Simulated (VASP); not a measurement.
Input of a VASP 6.6.1 run:

File INCAR:

```
SYSTEM = CdO2
PREC = Accurate
ENCUT = 600
EDIFF = 1E-7
ISMEAR = 0
SIGMA = 0.1
LREAL = .False.
LASPH = .True.
NELM = 100
ALGO = Normal
ISIF = 3
LWAVE = .False.
LCHARG = .False.
GGA = PE
IBRION = 2
NSW = 100
EDIFFG = -0.01
```

KPOINTS

```
Automatic mesh
0
Gamma
  14 14 14
  0 0 0
```

The input POSCAR:

```
CdO2
1.0
    0.0000000000      2.6936890540      2.6936890540
    2.6936890540      0.0000000000      2.6936890540
    2.6936890540      2.6936890540      0.0000000000
Cd O
1 2
Direct
    0.0000000000      0.0000000000      0.0000000000
    0.2500000000      0.2500000000      0.2500000000
    0.7500000000      0.7500000000      0.7500000000
```

Potentials or basis: VASP PAW PBE potentials, release 64 (Cd, O).

Launch:

```console
$ cat potpaw_PBE.64/Cd/POTCAR potpaw_PBE.64/O/POTCAR > POTCAR
$ mpirun -np 1 vasp_std > vasp.out
```

Task: Estimate the relaxed volume.

Result: 12.96 Å³/atom.

Task: Predict the relaxed cell.

Result: a = 3.802 Å, b = 3.802 Å, c = 3.802 Å, α = 60.00°, β = 60.00°, γ = 60.00°.

Task: Predict the space group after relaxing (to 0.05 Å).

Result: Fm-3m (No. 225).

Final structure:
```xyz
3
Lattice="0.0000 2.6886 2.6886 2.6886 0.0000 2.6886 2.6886 2.6886 0.0000" Properties=species:S:1:pos:R:3 pbc="T T T"
Cd    2.6886    5.3772    2.6886
O     1.3443    1.3443    1.3443
O     4.0329    4.0329    4.0329
```

Run time: the PBE cell relaxation behind this (3 atoms in its input) took 76 s of wall time on one MPI rank of AMD EPYC 9R45 (Zen 5). The host was shared with other jobs, which can slow a run.
